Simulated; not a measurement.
# Orderings of Be3CdTe4 on the zinc blende lattice

These are results of an electronic-structure code, DFT PBE, scalar-relativistic, plane waves, PAW, not measurements. All cells share a 420 eV cutoff and Γ-centred k meshes spaced about 0.3 Å⁻¹ or finer (0.25 for metals, 2π included). No spin polarisation.

All energies are static (0 K, no zero-point motion). Each row is a relaxed arrangement of Be and Cd on shared sites of the zinc blende type. The column n gives the unlike atoms among the 12 nearest shared sites, averaged over those sites; energies count from the lowest row.

```tsv
row	space group	source	atoms	n (of 12)	V (Å³/atom)	gap on mesh (eV)	ΔE (meV/atom)
1	R3m (No. 160)	invented	8	3.00	25.74	1.31	29.6
2	P-4m2 (No. 115)	invented	8	4.00	25.69	1.80	?
3	I-42m (No. 121)	invented	8	6.00	25.63	2.06	0.0
4	P-43m (No. 215)	invented	8	6.00	25.85	1.88	25.2
```

The cell of row 2:

```cif
data_structure
_symmetry_space_group_name_H-M 'P-4m2'
_symmetry_Int_Tables_number 115
_cell_length_a 4.1264
_cell_length_b 4.1264
_cell_length_c 12.0707
_cell_angle_alpha 90.000
_cell_angle_beta 90.000
_cell_angle_gamma 90.000
_cell_volume 205.53
loop_
_atom_site_label
_atom_site_type_symbol
_atom_site_symmetry_multiplicity
_atom_site_Wyckoff_symbol
_atom_site_fract_x
_atom_site_fract_y
_atom_site_fract_z
_atom_site_occupancy
Be1 Be 1 d 0.00000 0.00000 0.50000 1
Be2 Be 2 f 0.50000 0.50000 0.72981 1
Cd1 Cd 1 a 0.00000 0.00000 0.00000 1
Te1 Te 2 g 0.00000 0.50000 0.61459 1
Te2 Te 2 g 0.50000 0.00000 0.84183 1
```

Problem. Estimate the missing energy, and say where the row ranks.

Solution. 2.5 meV/atom, above row 3 and below row 4. The count n alone doesn't order these rows. Rows 3 and 4 share n and still differ by 25.2 meV/atom, so farther pairs, strain or a change of electronic state count too. Row 2: Be on a site of symmetry -4m2 has 4 Te at 2.48 Å; Be on a site of symmetry 2mm is surrounded by 4 Te at 2.47–2.49 Å; Cd has 4 Te at 2.81 Å; around Te on its first site lie 4 Be at 2.48–2.49 Å; 1 more site not described.

These runs have no spin–orbit coupling, which can matter for Te. Kohn–Sham gaps at this level usually fall short of measured ones. The missing spin–orbit coupling can work the other way here. The lowest form computed is outside the table: Pmn2_1, 8 meV/atom below the lowest row. Only small cells were tried; in real samples the shared sites are often disordered. Some types were kept out of the candidates beforehand, so the set may lack a known form.

Run times: 12 of the runs behind this (PBE cell relaxation; inputs of 8 to 16 atoms) took 38 s to 14 min of wall time each (median 2.4 min), on one thread of Intel Xeon at 2.7 GHz. Launch command: `dft run input.yaml --threads 1 --pin off --max-ram 2560MiB --backend cpu --events-out ev --progress --plain --runs-dir out`. The hosts were shared, and the program was a development build.
